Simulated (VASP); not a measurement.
GePd:

```
CELL_PARAMETERS angstrom
3.61854 0.00000 0.00000
-1.80927 3.13374 0.00000
0.00000 0.00000 5.55070
ATOMIC_POSITIONS crystal
Ge 0.00000 0.00000 0.00000
Ge 0.00000 0.00000 0.50000
Pd 0.33333 0.66667 0.25000
Pd 0.66667 0.33333 0.75000
```

The cell was built by a generator and needn't be a form met in nature.

* Program: VASP 6.6.1
* Task: relaxation of cell and atoms
* Functional: PBE
* Potentials or basis: VASP PAW PBE potentials, release 64 (Ge_d, Pd)
* Cutoff: 520 eV
* k mesh: 7 × 7 × 4
* Occupations: gaussian, width 0.15 eV
* Spin: no spin polarisation

At the start: pressure 17.0 GPa; volume 15.74 Å³/atom.

Question: Where does the relaxation end?

Answer: Over 11 steps the energy falls by 107.4 meV/atom and the volume is 17.69 Å³/atom (+12.4 %); space group P6_3/mmc (No. 194, to 0.05 Å).

The path:
```tsv
step	energy change (eV)	largest force (eV/Å)	pressure (GPa)	volume (Å³)
1	0.0000	0.0000	17.03	62.94
2	-0.1413	0.0000	-8.70	79.43
3	-0.3942	0.0000	-0.29	71.27
4	-0.3944	0.0000	-0.52	71.09
5	-0.3042	0.0000	6.86	66.93
6	-0.3941	0.0000	-0.28	70.84
7	-0.3936	0.0000	0.66	70.68
8	-0.4040	0.0000	0.40	70.71
9	-0.4256	0.0000	0.38	70.77
10	-0.4078	0.0000	0.57	70.68
11	-0.4295	0.0000	0.37	70.78
```

Final structure:
```cif
data_structure
_symmetry_space_group_name_H-M 'P 1'
_symmetry_Int_Tables_number 1
_cell_length_a 3.8667
_cell_length_b 3.8667
_cell_length_c 5.4662
_cell_angle_alpha 90.000
_cell_angle_beta 90.000
_cell_angle_gamma 120.000
_cell_volume 70.78
loop_
_atom_site_label
_atom_site_type_symbol
_atom_site_fract_x
_atom_site_fract_y
_atom_site_fract_z
_atom_site_occupancy
Ge1 Ge 0.00000 0.00000 0.00000 1
Ge2 Ge 0.00000 0.00000 0.50000 1
Pd1 Pd 0.33333 0.66667 0.25000 1
Pd2 Pd 0.66667 0.33333 0.75000 1
```

Time and hardware: the PBE cell relaxation behind this (4 atoms in its input) took 3.3 min of wall time on one MPI rank of Intel Xeon Platinum 8559C (Emerald Rapids). Command: `mpirun -np 1 vasp_std > vasp.out`. The host was shared with other jobs, which can slow a run.
